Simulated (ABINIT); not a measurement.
CrTe:

```xyz
2
Lattice="3.5297 0.0000 0.0000 0.0000 3.5297 0.0000 0.0000 0.0000 3.5297" Properties=species:S:1:pos:R:3 pbc="T T T"
Cr    0.0000    0.0000    0.0000
Te    1.7649    1.7649    1.7649
```

The cell was built by a generator and needn't be a form met in nature.

The cell isn't the ideal one: cell taken from the last step of an earlier PBE relaxation by this program, which needn't have reached its minimum.

Base run:

| Property | Result |
| --- | --- |
| Program | ABINIT 10.8.3 (patched build) |
| Functional | PBE |
| Potentials or basis | JTH PAW PBE v2.0 |
| Cutoff | 626 eV |
| k mesh | 7 × 7 × 7 |
| Occupations | fermi-dirac, width 0.05 eV |
| Spin | collinear spin, ferromagnetic start |
| Starting moments | [3.0, 0.0] μB |

Its results: band gap on the k mesh none (metal or under the smearing width); pressure 0.0 GPa; net moment 3.86 μB per cell; site moments Cr +3.47; Te -0.18 μB.

**Question.** The run is repeated on the same cell with these changes: functional from PBE to LDA; potentials or basis from JTH PAW PBE v2.0 to JTH PAW LDA v2.0. What comes out?

**Answer.** Band gap on the k mesh none (metal or under the smearing width); pressure -6.2 GPa; net moment 3.83 μB per cell; site moments Cr +3.40; Te -0.14 μB.

Caveats: a cell with one magnetic atom can't hold antiferromagnetic order, which such compounds often take; spin-orbit coupling is left out, which moves the levels of the heavy elements (some runs).

Wall times with 2 atoms in the input: LDA single point, 43 s; PBE band structure, 2.3 min. They ran on one thread of Arm Neoverse V1. Launch command: `abinit run.abi > log 2>&1`. Each time covers all that its run computed. The hosts were shared with other jobs, which can slow a run.
